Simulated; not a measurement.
**AlB₅As₆: which arrangement of Al and B?**

Theory: DFT PBE, scalar-relativistic, plane waves, PAW. All cells share a 420 eV cutoff and Γ-centred k meshes spaced at most about 0.3 Å⁻¹ (about 0.25 or finer for metals, 2π included). No spin polarisation.

These are static total energies at zero pressure. Each row is a relaxed arrangement of Al and B on shared sites of the zinc blende type. The column n gives the unlike atoms among the 12 nearest shared sites, averaged over those sites; energies count from the lowest row.

| row | space group | source | atoms | n (of 12) | V (Å³/atom) | gap on mesh (eV) | ΔE (meV/atom) |
| --- | --- | --- | --- | --- | --- | --- | --- |
| 1 | P3m1 (No. 156) | invented | 12 | 2.00 | 15.31 | 0 | ? |
| 2 | P-4m2 (No. 115) | invented | 12 | 2.67 | 15.31 | 0.55 | 0.0 |
| 3 | C2 (No. 5) | invented | 12 | 4.00 | 15.37 | 1.01 | 17.2 |

The cell of row 1:

```
Al B As
1.0
     3.48679    0.00000    0.00000
    -1.74339    3.01965    0.00000
     0.00000    0.00000   17.44989
Al B As
1 5 6
Direct
  0.00000 0.00000 0.50217
  0.00000 0.00000 0.00063
  0.33333 0.66667 0.84236
  0.66667 0.33333 0.68410
  0.33333 0.66667 0.31682
  0.66667 0.33333 0.15897
  0.33333 0.66667 0.96186
  0.66667 0.33333 0.80361
  0.00000 0.00000 0.64476
  0.33333 0.66667 0.43609
  0.66667 0.33333 0.27851
  0.00000 0.00000 0.12013
```

**Question.** Estimate the missing energy, and say where the row ranks.

**Answer.** 21.0 meV/atom, level, within the noise, with row 3, the highest. The count n alone doesn't order these rows. Row 1: Around Al lie 3 As at 2.32 Å and 1 As at 2.49 Å; B on its first site has 4 As at 2.09–2.12 Å; B on its second site has 4 As at 2.09–2.12 Å; around As on its first site lie 4 B at 2.09–2.12 Å; 8 more sites not described.

Kohn–Sham gaps at this level usually fall short of measured ones. The zero gap of P3m1 may come from the functional, which often closes small gaps, or the cell may be a true semimetal. Only small cells were tried; in real samples the shared sites are often disordered. Some candidate types were left out of the draw beforehand, so a known form may be missing.

Cost: 3 of the runs behind this (PBE cell relaxation; inputs of 12 atoms) needed 5 to 8.2 min of wall time each, on one thread of AMD EPYC (Zen 3). Launch command: `dft run input.yaml --threads 1 --pin off --max-ram 2560MiB --backend cpu --events-out ev --progress --plain --runs-dir out`. The hosts were shared with other jobs. The program was a development build.
